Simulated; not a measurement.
KBr built on the zincblende prototype at its r2SCAN geometry, run in a plane-wave code at 2 levels of theory. No magnetic order. The prototype was imposed, so other structures may be more stable.

The HSE06+SOC input:
```yaml
crystal:
  lattice:
    - [0.0, 3.6882992884, 3.6882992884]
    - [3.6882992884, 0.0, 3.6882992884]
    - [3.6882992884, 3.6882992884, 0.0]
  atoms:
    - { symbol: K, position: [0.0, 0.0, 0.0] }
    - { symbol: Br, position: [0.25, 0.25, 0.25] }
kpoints:
  mp_grid: { grid: [4, 4, 4] }
  band_path:
    path:
      - [0.0, 0.0, 0.0]
      - [-0.5, -0.5, 0.0]
      - [-0.375, -0.375, 0.25]
      - [-0.375, 0.0, 0.375]
      - [0.0, 0.0, 0.5]
      - [-0.5, -0.25, 0.25]
      - [0.0, 0.229167, -0.25]
    npoints: 1
hamiltonian:
  xc: hse06
scf:
  occupations: { method: fixed }
  n_extra_bands: 8
magnetization:
  noncollinear: true
  spin_orbit: true
output:
  eigenvalues: true
  write_density: true
  write_potential: true
  elf: true
  volumetric_format: npy
```

Main results, then, where recorded, the levels near the gap in eV from the Fermi energy (columns number the bands from 0), one row a point of the path (Γ, X, U, K, L, W, (0, 0.229, -1/4)):
```
Crystal: 2 atoms, lattice volume = 100.348 Å³
Symmetry: 24 space group operations + 24 with time reversal
Magnetic group: BNS 216.75 (UNI 1577)
```
```
Basis set: ecut = 420 eV, 1917 PW (Γ)
k-points: 8 of 64 (time reversal used)
SCF 1 stopped early in 5 iterations: F = -4324.693367 eV  dr2 = 6.03e-5
Exchange kernel: α = 0.2500, screened, ω = 0.2079 Å⁻¹, Wigner–Seitz truncation, v(0) = 1045.1108 eV·Å³, q-mesh 4×4×4
SCF 2 stopped early in 7 iterations: F = -4326.398219 eV  dr2 = 1.33e-7
hybrid outer 1: dexx = +2.335e-3 eV, tail = 8.72e-6 eV
SCF 3 converged in 2 iterations: F = -4326.398480 eV  dr2 = 6.82e-8
hybrid outer 2: dexx = +1.383e-7 eV, tail = 1.44e-7 eV, Δε = 1.92e-3 eV
Free energy (F): -4326.398480 eV
Fermi energy:    -1.820315 eV
```
```tsv
band_8	band_9	band_10	band_11	band_12	band_13	band_14	band_15	band_16	band_17	band_18	band_19	band_20	band_21
-12.149	-12.149	-0.496	-0.496	-0.013	-0.013	-0.013	-0.013	5.235	5.235	9.914	9.914	9.914	9.914
-11.920	-11.920	-0.722	-0.722	-0.222	-0.222	-0.026	-0.026	7.024	7.024	8.219	8.219	10.102	10.102
-11.971	-11.883	-0.688	-0.644	-0.269	-0.220	-0.069	-0.060	7.296	7.299	8.199	8.237	9.672	9.727
-11.971	-11.883	-0.688	-0.644	-0.269	-0.220	-0.069	-0.060	7.296	7.299	8.199	8.237	9.672	9.727
-11.983	-11.983	-0.684	-0.684	-0.201	-0.201	0.000	0.000	7.535	7.535	7.987	7.987	9.358	9.358
-11.974	-11.872	-0.675	-0.623	-0.279	-0.219	-0.090	-0.086	7.309	7.313	8.218	8.269	9.852	9.868
-12.029	-11.946	-0.648	-0.608	-0.229	-0.185	-0.047	-0.040	7.047	7.048	8.628	8.636	9.221	9.222
```

The HSE06+SOC gap is indirect, 5.24 eV (L to Γ), below the direct gap of 5.25 eV at Γ. Least and direct gap differ so little that the kind isn't settled.

PBE0. Against the first input these blocks differ (the band path and keys that only write files left aside):
```yaml
hamiltonian:
  xc: pbe0
scf:
  occupations: { method: fixed }
  n_extra_bands: 4
output:
  forces: true
  stress: true
  eigenvalues: true
```
(magnetization left out)

```
Basis set: ecut = 420 eV, 1917 PW (Γ)
k-points: 8 of 64 (time reversal used)
SCF 1 stopped early in 2 iterations: F = -4324.311094 eV  dr2 = 4.64e-5
SCF 2 stopped early in 5 iterations: F = -4327.348748 eV  dr2 = 1.86e-6
hybrid outer 1: dexx = +3.388e-3 eV, tail = 1.60e-5 eV
SCF 3 converged in 4 iterations: F = -4327.349073 eV  dr2 = 1.04e-8
hybrid outer 2: dexx = +2.533e-7 eV, tail = 2.93e-8 eV, Δε = 2.06e-3 eV
Free energy (F): -4327.349073 eV
Fermi energy:    -2.370820 eV
--- Stress (GPa, compression-positive) ---
        0.141200       0.000000       0.000000
        0.000000       0.141200       0.000000
        0.000000       0.000000       0.141200
  P = ⅓ Tr σ = 0.1412 GPa (1.412 kbar)
```
```tsv
band_4	band_5	band_6	band_7	band_8	band_9	band_10
-12.107	-0.013	-0.013	-0.013	6.124	10.849	10.849
-11.819	-0.456	-0.023	-0.023	7.921	9.130	11.037
-11.821	-0.346	-0.149	-0.013	8.197	9.128	10.629
-11.821	-0.346	-0.149	-0.013	8.197	9.128	10.629
-11.890	-0.412	-0.001	-0.001	8.439	8.894	10.289
-11.815	-0.274	-0.215	-0.030	8.211	9.155	10.780
-11.889	-0.294	-0.115	0.000	7.950	9.542	10.147
```

With PBE0 the valence top lies at k = (0, 0.229, -1/4) and the conduction bottom at Γ, 6.12 eV higher; the smallest vertical gap, at Γ, is 6.14 eV. Least and direct gap differ so little that the kind isn't settled. The mean stress, +0.1 GPa, is small, and the program warns that its thresholds are loose for a hybrid's stress.

Totals of different functionals, or with and without spin-orbit coupling, can't be compared.

Only the levels marked +SOC include spin-orbit coupling.

The meshes of the hybrids are coarse, so their gaps aren't converged to the digits shown.

For some runs the program warns that the potential is rough where the density is thin, which bears on empty states near the vacuum.

Run times: 5 timed runs behind this (inputs of 2 atoms) took 4.7 s to 3.4 min of wall time each (median 17 s), on 2 threads of Arm Neoverse N1. Among them: PBE band structure, 4.7 s; PBE relaxation, 8.3 s; r2SCAN relaxation, 17 s; PBE0 single point, 52 s. Launch command: `dft run input.yaml --threads 2 --pin off --max-ram 2211MiB --backend cpu --events-out ev --progress --plain --runs-dir out`. This isn't a like-for-like benchmark. The hosts were shared, and the program was a development build.
